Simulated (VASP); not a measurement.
# AgCl: relaxation with set parts of the cell free, by functional and free to move

AgCl, P1 (no. 1), 2 atoms in the cell.

| Functional | Free to move | Volume (Å³/atom) | Pressure in a fresh run at the final cell (GPa) | Pressure printed at the end of the relaxation (GPa) | Ionic steps, all stages | Electronic steps, all stages |
|---|---|---|---|---|---|---|
| RPBE | atoms | 20.575 | 1.88 | 1.88 | 7 | 52 |
| RPBE | atoms, shape and volume | 28.549 | 0.25 | -0.03 | 115 | 833 |
| RPBE | atoms and shape at fixed volume | 20.575 | 5.99 | 6.01 | 42 | 287 |
| RPBE | volume alone | 21.582 | 0.00 | 0.00 | 5 | 51 |
| RPBE | atoms and volume | 21.578 | 0.01 | 0.01 | 5 | 51 |
| RPBE | atoms and the z components of the lattice | 21.134 | 0.78 | 0.78 | 6 | 55 |
| RPBE | atoms and the x and y components of the lattice | 21.378 | 0.35 | 0.35 | 6 | 55 |
| RPBE | atoms and the y and z components of the lattice | 25.686 | 1.24 | 1.05 | 56 | 391 |
| PBE | atoms | 20.575 | -1.25 | -1.25 | 3 | 36 |
| PBE | atoms, shape and volume | 21.649 | 0.23 | 0.03 | 70 | 449 |
| PBE | atoms and shape at fixed volume | 20.575 | 2.86 | 2.82 | 53 | 351 |
| PBE | shape alone | 20.575 | 2.97 | 2.94 | 56 | 360 |
| PBE | shape and volume | 21.687 | 0.24 | 0.03 | 61 | 401 |
| PBE | volume alone | 20.013 | 0.01 | 0.01 | 7 | 57 |
| PBE | atoms and volume | 19.986 | 0.02 | 0.02 | 10 | 70 |
| PBE | atoms and the z components of the lattice | 20.276 | -0.62 | -0.62 | 12 | 79 |
| PBE | atoms and the x and y components of the lattice | 21.874 | 0.41 | 0.45 | 74 | 497 |
| PBE | atoms and the y and z components of the lattice | 22.207 | 0.67 | 0.66 | 52 | 335 |

Limits: the start was distorted on purpose (random strain, atoms moved at random), so the space group given is the start's and not the crystal's; rows 2, 3, 8, 10, 11, 12, 13, 17, 18: atoms end with another number of neighbours than at the start, so this run may have left the structure it began in.

## Input of the first row

INCAR.step1:
```
SYSTEM = AgCl
PREC = Accurate
ENCUT = 350
EDIFF = 1E-6
ISMEAR = 0
SIGMA = 0.05
LREAL = .FALSE.
LASPH = .TRUE.
NELM = 100
ALGO = Normal
LWAVE = .FALSE.
LCHARG = .FALSE.
GGA = RP
IBRION = 2
NSW = 60
ISIF = 2
EDIFFG = -0.01
POTIM = 0.5
ISYM = 0
KPAR = 4
```

INCAR.step3, as INCAR.step1 but for:
```
- IBRION = 2
- NSW = 60
- EDIFFG = -0.01
- POTIM = 0.5
+ NSW = 0
```

KPOINTS:
```
k-points
0
Gamma
  5 5 5
```

POSCAR.step1:
```
AgCl
1.0
    3.4458400000     -0.0082680000     -0.0035460000
   -0.0082680000      3.4650630000      0.0176420000
   -0.0035460000      0.0176420000      3.4464920000
Ag Cl
1 1
Direct
    0.0110880000     -0.0005630000     -0.0007800000
    0.4889120000      0.5005630000      0.5007800000
```

POSCAR.step3:
```
AgCl
1.0
    3.4458400000     -0.0082680000     -0.0035460000
   -0.0082680000      3.4650630000      0.0176420000
   -0.0035460000      0.0176420000      3.4464920000
Ag Cl
1 1
Direct
    0.0062766659      0.9992771459      0.9993871967
    0.4937233341      0.5007228541      0.5006128033
```

Commands (each step's output is kept before the next begins):
```
cat potpaw_PBE.64/Ag/POTCAR potpaw_PBE.64/Cl/POTCAR > POTCAR
cp INCAR.step1 INCAR
cp POSCAR.step1 POSCAR
mpirun -np 4 vasp_std > vasp.out
cp CONTCAR POSCAR
mpirun -np 4 vasp_std > vasp.out
cp CONTCAR POSCAR
cp INCAR.step3 INCAR
cp POSCAR.step3 POSCAR
mpirun -np 4 vasp_std > vasp.out
```

Changes of the last row against the first:
```
(step 1)
- GGA = RP
- NSW = 60
- ISIF = 2
+ NSW = 80
+ ISIF = 3
+ LATTICE_CONSTRAINTS = .FALSE. .TRUE. .TRUE.
(step 2)
- GGA = RP
- NSW = 60
- ISIF = 2
+ NSW = 80
+ ISIF = 3
+ LATTICE_CONSTRAINTS = .FALSE. .TRUE. .TRUE.
(step 3)
- GGA = RP
```

VASP 6.6.1 took 18 s on 4 cores (AMD EPYC 9R45 (Zen 5)), a shared host.
